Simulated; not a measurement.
## Rolling up GaN: bending stiffness from tube energies

These are results of DFT PBE, scalar-relativistic, plane waves, PAW, not measurements.

Cutoff 420 eV, Γ-centred meshes of like density (1×1×14 for the 20-atom cell), Gaussian smearing of 0.05 eV, energies at zero smearing and 0 K, each start's symmetry kept, no spin polarisation.

Tubes are rolled from the relaxed GaN monolayer (P-6m2, bond 1.85 Å, gap on the mesh 2.15 eV), with Ga inside where it is buckled; atoms and period are relaxed, and energies count from the flat sheet.

The flat sheet has 4.47 Å² an atom. The widest tube, (5,5), ends at a mean diameter of 8.92 Å and 50.4 meV/atom over the sheet.

**Question.** Take the bending stiffness from it and predict the energy of (6,0) (diameter 6.32 Å).

**Answer.** A thin elastic sheet bent to radius ρ stores D/2ρ² per area, so E = 2DS/d² per atom. The widest tube gives D = E d²/2S = 0.0504 × 8.92² / (2 × 4.47) = 0.45 eV. Then
```
 tube d (Å)  2DS/d² (meV/atom) computed (meV/atom) gap on mesh (eV)
(5,5)   8.92               50.4                 50.4              1.97
(6,0)   6.32              100.4                109.7              1.85
```

The computed energies fall as d^-2.3. With the diameters of the rolled, unrelaxed sheet (8.85, 6.13 Å) the law would give 105.1 meV/atom, so the choice of diameter matters in narrow tubes. The 1/d² law holds within a tenth, so even these narrow tubes bend like a continuum sheet. The flat sheet's gap on its mesh is 2.15 eV.

The gap is read on a mesh, which can miss the band edges, so it can be too wide.

Time and hardware: 3 timed runs behind this (PBE cell relaxation; inputs of 2 to 24 atoms) took 2.6 s to 3.5 min of wall time each, on 4 threads of Arm Neoverse V1 or Intel Xeon 6975P-C (Granite Rapids). Launch command: `dft run input.yaml --threads 4 --pin off --max-ram 11264MiB --backend cpu --events-out ev --progress --plain --runs-dir out`. The hosts were shared, and the program was a development build.
